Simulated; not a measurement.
## N started in the widest void in wurtzite GaN, 97 atoms, charge +1

All numbers come from an electronic-structure code (PAW, plane waves, no spin–orbit coupling) at the single k point (¼, ¼, ¼) without its symmetry partners. The atoms were relaxed with PBEsol in a fixed cell; other functionals are single points on those atoms unless said otherwise. The valence top and gap of the host come from its small cell on a dense mesh, with the band extrema sought between the mesh points, lined up by the mean potential, PBEsol gap 1.87 eV, HSE06 gap 3.19 eV. The charge correction uses an assumed dielectric constant of 9.5.

Cell: a = 9.548 Å, b = 11.025 Å, c = 10.371 Å, α = 90.00°, β = 90.00°, γ = 90.00°.

Nearest atoms after relaxation, from the placed atom (for vacancies from the middle of the vacant sites): N at 1.26 Å, Ga at 1.93 Å, Ga at 1.96 Å, Ga at 2.63 Å, N at 2.73 Å, N at 2.73 Å, Ga at 2.74 Å, N at 2.99 Å.

Chemical potentials μ are those of reference phases of the elements at zero temperature by the same functional (the usual solids, diamond for C, grey Sn, and the molecules H2, N2, O2, F2, Cl2, Br2 and S8).

| functional | E(defect) − E(host) − Σ nμ + q·E_VBM (eV) | monopole (eV) | alignment (eV) | formation energy at E_F = VBM (eV) | moment (μB) | wall time, shared host |
| --- | --- | --- | --- | --- | --- | --- |
| PBEsol | 3.45 | 0.21 | 0.00 | 3.66 | 0 (no spin) | 35 s on NVIDIA GB300 (relaxation) |

(1) Estimate the formation energy and moment that HSE06 gives on these atoms.

HSE06 one-electron levels near the gap (the ten most localised at most), from the host's valence top, not corrected for the charge's images:

```
level (eV)  spin  filling  atoms sharing it  element of the atom with most weight
     -0.19  both     2.00              57.6                                spread
     -0.10  both     2.00              57.4                                spread
      0.60  both     2.00               4.8                                     N
      2.12  both     0.00               4.1                                     N
```

The runs had no spin polarisation though PBEsol leaves holes or close levels at the Fermi level; a state of higher spin may be lower.

All elements are taken at their own reference at once; growth conditions shift these energies, within the limits that competing phases set.

One k point and a cell of this size can leave errors of several tenths of an eV in such numbers.

## Answers

(1) 3.57 eV at E_F = VBM (3.35 eV before the monopole term 0.21 eV and the alignment 0.01 eV), moment 0 (no spin).
